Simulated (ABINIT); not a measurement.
Crystal: TePt.

```
CELL_PARAMETERS angstrom
0.00000 3.24504 3.24504
3.24504 0.00000 3.24504
3.24504 3.24504 0.00000
ATOMIC_POSITIONS crystal
Pt 0.00000 0.00000 0.00000
Te 0.25000 0.25000 0.25000
```

Measurements of this composition are mostly on another form, of space group No. 166.

* Program: ABINIT 10.8.3 (patched build)
* Task: single point
* Functional: PBE
* Potentials or basis: JTH PAW PBE v2.0
* Cutoff: 435 eV
* k mesh: 7 × 7 × 7
* Occupations: fermi-dirac, width 0.05 eV
* Spin: no spin polarisation

On this cell: pressure -9.9 GPa; largest force zero by symmetry; band gap on the k mesh none (metal or under the smearing width).

The same run follows on a disturbed copy (atoms moved at random, drawn with an rms of 0.05 Å):

```xyz
2
Lattice="0.0000 3.2450 3.2450 3.2450 0.0000 3.2450 3.2450 3.2450 0.0000" Properties=species:S:1:pos:R:3 pbc="T T T"
Pt    0.0035    0.0118    0.0065
Te    1.6467    1.6487    1.5764
```

Problem. What does the disturbed cell give?

Solution. The energy (extrapolated to zero smearing) moves by +2.4 meV/atom; pressure -9.9 GPa; largest force 0.163 eV/Å; band gap on the k mesh none (metal or under the smearing width).

Forces on the atoms (eV/Å):
```
Pt   0.063  0.049 -0.142
Te  -0.063 -0.049  0.142
```

Stress tensor (GPa, compression positive):
```
-9.87  0.09 -0.05
 0.09 -9.87 -0.06
-0.05 -0.06 -9.89
```

Timing: of two timed runs behind this (PBE single point; inputs of 2 atoms), the shorter took 18 s of wall time and the longer 2 min, on one thread of Arm Neoverse V1. Launch command: `abinit run.abi > log 2>&1`. The hosts were shared with other jobs.
